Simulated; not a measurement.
A free-standing sheet of 3 atoms a cell, a = 3.488 Å, b = 3.488 Å, 3.02 Å between its outer atoms.

These are results of DFT PBE+D3(BJ), scalar-relativistic, plane waves, PAW, not measurements. Settings: cutoff 420 eV, Γ-centred mesh 15×15×1 on the computed 3-atom cell, Gaussian smearing of 0.10 eV; no spin polarisation. No periodic images along c.

Path Γ–M–K–Γ, 16 steps a segment, one row in 2; levels in eV from the Fermi level, bands counted among those of the PAW valence electrons:

```csv
k (1/Å),point,band 9,band 10,band 11,band 12,band 13,band 14
0.000,Γ,-2.70,-2.51,-2.51,0.57,0.57,1.01
0.130,,-2.87,-2.67,-2.60,0.07,0.52,1.33
0.260,,-3.67,-2.83,-2.59,-0.92,0.38,1.70
0.390,,-4.52,-3.13,-2.52,-1.96,0.13,1.44
0.520,,-5.14,-3.43,-3.13,-2.23,-0.16,0.85
0.650,,-5.47,-3.85,-3.69,-2.13,-0.44,0.25
0.780,,-5.88,-4.06,-3.90,-2.09,-0.66,-0.25
0.910,,-6.32,-4.02,-3.93,-2.14,-0.80,-0.58
1.040,M,-6.51,-4.07,-3.82,-2.21,-0.85,-0.69
1.115,,-6.50,-4.19,-3.81,-2.19,-1.10,-0.45
1.190,,-6.44,-4.49,-3.81,-2.16,-1.48,-0.12
1.265,,-6.36,-4.84,-3.86,-2.14,-1.86,0.22
1.340,,-6.24,-5.18,-4.00,-2.31,-1.98,0.47
1.415,,-6.11,-5.44,-4.25,-2.51,-1.94,0.58
1.490,,-6.00,-5.56,-4.59,-2.58,-1.90,0.57
1.565,,-5.96,-5.47,-4.96,-2.58,-1.88,0.52
1.640,K,-5.95,-5.27,-5.25,-2.57,-1.88,0.49
1.790,,-6.05,-5.38,-4.70,-2.69,-1.82,0.63
1.940,,-6.04,-5.10,-4.08,-2.87,-1.68,0.98
2.091,,-5.61,-4.93,-3.50,-2.67,-1.54,1.35
2.241,,-5.06,-4.67,-2.88,-2.31,-1.23,1.62
2.391,,-4.65,-3.83,-2.48,-1.95,-0.56,1.77
2.541,,-3.87,-3.08,-2.55,-1.07,0.11,1.80
2.691,,-2.97,-2.67,-2.62,-0.04,0.48,1.41
2.841,Γ,-2.70,-2.51,-2.51,0.57,0.57,1.01
```

```yaml
Band_gap_on_the_sampled_k_points: none (metal)
Work_function: 5.00 eV (top face), 4.31 eV (bottom face)
```

Q: It is made of S and Si and Te. What is its structure?

A: SiTeS.

```
Si S Te
1.0
     3.48848    0.00000    0.00000
    -1.74424    3.02111    0.00000
     0.00000    0.00000   32.00000
Si S Te
1 1 1
Direct
  0.00000 0.00000 0.50551
  0.33333 0.66667 0.54438
  0.66667 0.33333 0.45011
```

Other structures weren't ruled out.

Spin-orbit coupling is left out, which matters for the bands of heavy elements.

Cost: the PBE+D3(BJ) single point behind this (3 atoms in its input) took 89 s of wall time on one thread (processor not recorded). The program was a development build.
